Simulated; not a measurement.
**Ni, hcp: geometry optimisation**

All numbers below come from an electronic-structure code, DFT, RPBE, plane waves (420 eV) with PAW, scalar-relativistic. (PAW data from PBE, frozen cores regenerated.)

k-point mesh 14×14×8, Fermi-Dirac smearing 0.05 eV, starting moments 0.80, -0.80 μB. Cell and atoms relax.

Starting structure:

```yaml
crystal:
  lattice:
    - [2.491755966, 0.0, 0.0]
    - [-1.245877983, 2.1579239666, 0.0]
    - [0.0, 0.0, 4.0690374925]
  atoms:
    - { symbol: Ni, position: [0.3333333333, 0.6666666667, 0.25], spin: 0.8 }
    - { symbol: Ni, position: [0.6666666667, 0.3333333333, 0.75], spin: -0.8 }
hamiltonian:
  xc: rpbe
  pseudopotentials:
    kind: paw
    paw:
      Ni: "pseudopotentials/Ni.paw"
basis:
  ecutwfc: 420
  fft_grid_basis: typed
kpoints:
  mp_grid: { grid: [14, 14, 8], shift: [0, 0, 0] }
magnetization:
  spin_polarized: true
scf:
  occupations: { method: fermi_dirac, width: 0.05 }
relax:
  max_steps: 60
  f_tol: 0.01
  cell: {}
output:
  write_density: true
  write_potential: true
  elf: true
  volumetric_format: npy
```

Q: What cell does the relaxation end in?

A: P6_3/mmc (spin ignored) with a = 2.514 Å, c = 4.116 Å (c/a = 1.637); 11.26 Å³ per atom against 10.94 at the start (2.9 %).

Q: How much energy does the relaxation gain?

A: 5.3 meV per atom.

Path of the relaxation (the plane waves are chosen anew near the end, which can shift the energy a little):

```csv
step,E − E(final) (meV/atom),V (Å³/atom),P (GPa),max force (eV/Å)
0,5.34,10.940,5.46,0.000
1,1.48,11.093,2.74,0.000
2,0.13,11.253,0.14,0.000
3,0.13,11.261,0.00,0.000
4,0.00,11.261,-0.03,0.000
```

Q: Which magnetic state does it end in?

A: ferromagnetic, net 0.70 μB per atom; moments 0.74 ×2 μB.

Timing: the RPBE relaxation behind this (2 atoms in its input) took 54 s of wall time on 2 threads (processor not recorded). The program was a development build.
